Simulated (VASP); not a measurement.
Input of a VASP 6.6.1 run:

Contents of INCAR:

```
SYSTEM = TiS
ALGO = Normal
EDIFF = 1E-7
ENCUT = 520
ISIF = 2
ISMEAR = 0
ISPIN = 2
LASPH = .True.
LCHARG = .False.
LDAU = .True.
LDAUJ = 0 0
LDAUL = 2 -1
LDAUPRINT = 1
LDAUTYPE = 2
LDAUU = 8 0
LMAXMIX = 4
LMIXTAU = .True.
LORBIT = 11
LREAL = .False.
LWAVE = .False.
MAGMOM = 1 0
METAGGA = R2SCAN
NBANDS = 20
NELM = 100
NUPDOWN = 1
PREC = Accurate
SIGMA = 0.05
```

Contents of KPOINTS:

```
k-points
0
Gamma
  6 6 5
  0 0 0
```

POSCAR

```
TiS
1.0
    3.6086577700      0.0000000000      0.0000000000
   -1.8043288800      3.1251893000      0.0000000000
    0.0000000000      0.0000000000      3.5218711900
Ti S
1 1
Direct
    0.0000000000      0.0000000000      0.0000000000
    0.6666666667      0.3333333333      0.5000000000
```

Potentials or basis: VASP PAW PBE potentials, release 64 (Ti_sv, S).

Run with:

```bash
$ cat potpaw_PBE.64/Ti_sv/POTCAR potpaw_PBE.64/S/POTCAR > POTCAR
$ mpirun -np 1 vasp_std > vasp.out
```

Task: What does it give for the pressure?

Result: -7.0 GPa.

Eigenvalues of the final occupation matrices:
```
    site  spin  trace               eigenvalues
site 1 d     1   1.37  0.03 0.06 0.06 0.62 0.62
site 1 d     2   0.40  0.02 0.02 0.04 0.04 0.27
```

Caveat: the PAW data sets were made with another functional, which shifts forces and pressure a little; the total moment is fixed, so each spin has its own Fermi level. The state reached can hang on the start; a lower one may exist.

The r2SCAN+U single point behind this (2 atoms in its input) needed 86 s of wall time on one MPI rank of Intel Xeon 6975P-C (Granite Rapids). The host was shared with other jobs, which can slow a run.
